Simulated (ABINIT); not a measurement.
Here is an ABINIT 10.8.3 (patched build) calculation.

File run.abi:

```
# Pseudopotentials
pp_dirpath "./"
pseudos "Ga_ONCV_PBE-1.2.upf, F_ONCV_PBE-1.2.upf"

# Structure
acell 3*1.0
rprim
     0.0000000000     4.7362636226     4.7362636226
     4.7362636226     0.0000000000     4.7362636226
     4.7362636226     4.7362636226     0.0000000000
ntypat 2
znucl 31 9
natom 2
typat 1 2
xred
     0.2500000000     0.2500000000     0.2500000000
     0.0000000000     0.0000000000     0.0000000000
chkprim 0
chksymtnons 0
tolsym 1.0e-6

# Plane-wave basis
ecut 62.0

# k points
kptopt 1
ngkpt 7 7 7
nshiftk 1
shiftk 0.0 0.0 0.0

# Exchange and correlation
ixc 11

# Bands and occupations
nband 14
occopt 3
tsmear 0.00183747

# SCF cycle
nstep 100
tolvrs 1.0e-10

# Output
iomode 3
prtwf 0
prtden 0
prteig 0
prtebands 0
enunit 1
```

Potentials or basis: SG15 NC PBE v1.2.

Command:

```sh
$ abinit run.abi > log 2>&1
```

(1) Estimate the band gap on the k mesh.

(2) Predict the pressure.

Results:

(1) 0.68 eV, direct.

(2) 21.7 GPa.

Caveat: an odd mesh through Γ misses points on the zone boundary, where band edges often lie.

The PBE single point behind this (2 atoms in its input) took 43 s (wall time) on one thread of Intel Xeon Platinum 8488C (Sapphire Rapids). The host was shared with other jobs, which can slow a run.
